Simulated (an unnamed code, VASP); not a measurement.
## One calculation of CsBr, two programs

The input POSCAR:

```
CsBr
1.0
    0.0000000000      4.3278603125      4.0917654463
    4.3278603125      0.0000000000      4.0917654463
    4.3278603125      4.3278603125      0.0000000000
Cs Br
1 1
Direct
    0.0000000000      0.0000000000      0.0000000000
    0.2500000000      0.2500000000      0.2500000000
```

File INCAR.step1:

```
PREC = Accurate ; ENCUT = 520
ISMEAR = 0 ; SIGMA = 0.01
LREAL = F ; LASPH = T
NELM = 100 ; NBANDS = 15
GGA = PE ; ALGO = Normal
EDIFF = 1E-4 ; LWAVE = T
LCHARG = F
```

Contents of INCAR.step2:

```
PREC = Accurate ; ENCUT = 520
EDIFF = 1E-6 ; ISMEAR = 0
SIGMA = 0.01 ; LREAL = F
LASPH = T ; NELM = 100
ALGO = Normal ; ISIF = 2
LWAVE = F ; LCHARG = F
METAGGA = R2SCAN ; LMIXTAU = T
NBANDS = 15 ; ISTART = 1
```

The input KPOINTS:

```
Automatic mesh
0
Gamma
  6 6 6
```

Input for the unnamed code:

```yaml
crystal:
  lattice:
    - [0.0, 4.3278603125, 4.0917654463]
    - [4.3278603125, 0.0, 4.0917654463]
    - [4.3278603125, 4.3278603125, 0.0]
  atoms:
    - { symbol: Cs, position: [0.0, 0.0, 0.0] }
    - { symbol: Br, position: [0.25, 0.25, 0.25] }
kpoints:
  mp_grid: { grid: [6, 6, 6] }
  band_path:
    path:
      - [0.0, 0.0, 0.0]
      - [-0.5, -0.5, 0.0]
      - [-0.375, -0.375, 0.25]
      - [-0.375, 0.0, 0.375]
      - [0.0, 0.0, 0.5]
      - [-0.5, -0.25, 0.25]
    npoints: 1
hamiltonian:
  xc: r2scan
scf:
  occupations: { method: fixed }
  n_extra_bands: 4
output:
  forces: true
  stress: true
  eigenvalues: true
```

Change from the starting cell: biaxial_xy strain +5.8%.

Alike in both runs: task single point; functional r2SCAN; k mesh 6 × 6 × 6; no spin polarisation.

|  | VASP | unnamed code |
| --- | --- | --- |
| version | VASP 6.6.1 | unnamed code |
| potentials or method | VASP PAW PBE potentials, release 64 (Cs_sv, Br) | plane waves, PAW |
| plane-wave cutoff (eV) | 520 | 500 |
| occupations | gaussian, width 0.01 eV | fixed |
| valence electrons in the cell | 16 | 16 |

```csv
,VASP,unnamed code,unnamed code less VASP
gap on the k mesh at the Fermi level (eV),4.44,4.44,+0.005
pressure (GPa),-0.7,-0.7,-0.01
largest component of the traceless stress (GPa),0.05,0.05,+0.001
```

Caveats: the PAW data sets were made with another functional, which shifts forces and pressure a little (VASP); spin-orbit coupling is left out, which moves the levels of the heavy elements. A k mesh can miss the band edges.
